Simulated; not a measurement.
Level of theory: DFT PBE, scalar-relativistic, plane waves, PAW. Plane waves to 420 eV, an 8×8×10 mesh through Γ for the 6-atom cell and 0.10 eV Gaussian smearing; no spin polarisation.

Formation energies are uncorrected and refer to the elements' standard structures at the same level (F₂ as a molecule).

Question: Find a candidate tetragonal metal made of F and Pt, with a formation energy near −0.61 eV/atom and about 15 Å³ per atom, in a cell of 6 atoms.

Answer: PtF2, space group P4_2/mnm (No. 136). Around Pt lie 2 F at 2.06 Å and 4 F at 2.33 Å; around F lie 1 Pt at 2.06 Å and 2 Pt at 2.33 Å.

```
Pt F
1.0
     4.82007    0.00000    0.00000
     0.00000    4.82007    0.00000
     0.00000    0.00000    3.79643
Pt F
2 4
Direct
  0.00000 0.00000 0.00000
  0.50000 0.50000 0.50000
  0.30200 0.30200 0.00000
  0.19800 0.80200 0.50000
  0.69800 0.69800 0.00000
  0.80200 0.19800 0.50000
```

| Quantity | Value |
| --- | --- |
| Volume per atom | 14.70 Å³ |
| Density | 8.78 g/cm³ |
| Formation energy | −0.61 eV/atom |
| Gap on the 8×8×10 mesh of the 6-atom cell | 0 eV (a metal) |

The structure comes from a generated guess, relaxed at this level; another structure or a mixture of phases may lie lower. The answer needn't be unique; the calculation gave this one.

Spin–orbit coupling, which can matter for Pt, is left out. A structure relaxed within its symmetry needn't be a true minimum.

Wall time of the runs with 6 atoms in the input, where recorded: PBE single point (3 runs), 4.1 to 20 s each; PBE cell relaxation (2 runs), 66 s to 2.3 min each. They ran on one thread of Arm Neoverse V1. The times give a sense of scale, and aren't a controlled comparison. The hosts were shared with other jobs. The program was a development build.
